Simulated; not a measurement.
Computed with DFT PBE, scalar-relativistic, plane waves, PAW. Cutoff 420 eV, Γ-centred meshes of about 0.25 Å⁻¹ or finer for metals and 0.3 Å⁻¹ for insulators (2π included), Gaussian smearing. No spin polarisation.

This relaxed Ta₂NbN₃ cell comes from a structure search over trial cells.

```cif
data_structure
_symmetry_space_group_name_H-M 'P-62m'
_symmetry_Int_Tables_number 189
_cell_length_a 5.2280
_cell_length_b 5.2280
_cell_length_c 2.9187
_cell_angle_alpha 90.000
_cell_angle_beta 90.000
_cell_angle_gamma 120.000
_cell_volume 69.09
loop_
_atom_site_label
_atom_site_type_symbol
_atom_site_symmetry_multiplicity
_atom_site_Wyckoff_symbol
_atom_site_fract_x
_atom_site_fract_y
_atom_site_fract_z
_atom_site_occupancy
Ta1 Ta 2 d 0.33333 0.66667 0.50000 1
Nb1 Nb 1 a 0.00000 0.00000 0.00000 1
N1 N 3 f 0.39464 0.00000 0.00000 1
```

Task: Is this structure dynamically stable?

Result: As far as tested, yes. The phonons on a 2×2×4 q mesh of the computed 6-atom cell show no imaginary mode. (Phonon run: 6×6×12 k mesh, Gaussian smearing of 0.10 eV.) After random moves of the atoms it relaxes back. The optical modes at Γ run from 179 to 688 cm⁻¹. Ta is surrounded by 6 N at 2.17 Å, 5 Ta at 2.92–3.02 Å and 6 Nb at 3.35 Å; around Nb lie 3 N at 2.06 Å, 2 Nb at 2.92 Å, 3 N at 3.16 Å and 12 Ta at 3.35 Å; N is surrounded by 1 Nb at 2.06 Å and 4 Ta at 2.17 Å. The phonon run warned that its eigensolver hadn't fully converged.

Spin–orbit coupling, which can matter for Ta, is left out. Phonons of metals hang on the k mesh and the smearing.

Wall times, where recorded: PBE cell relaxation (6 atoms), 35 s on one thread; PBE phonon run, 7.8 min on 3 threads. They ran on Intel Xeon Platinum 8488C (Sapphire Rapids). Launch command of the longer: `dft run input.yaml --threads 3 --pin off --max-ram 7680MiB --backend cpu --events-out ev --progress --plain --runs-dir out`. Each time covers all that its run computed. The hosts were shared with other jobs. The program was a development build.
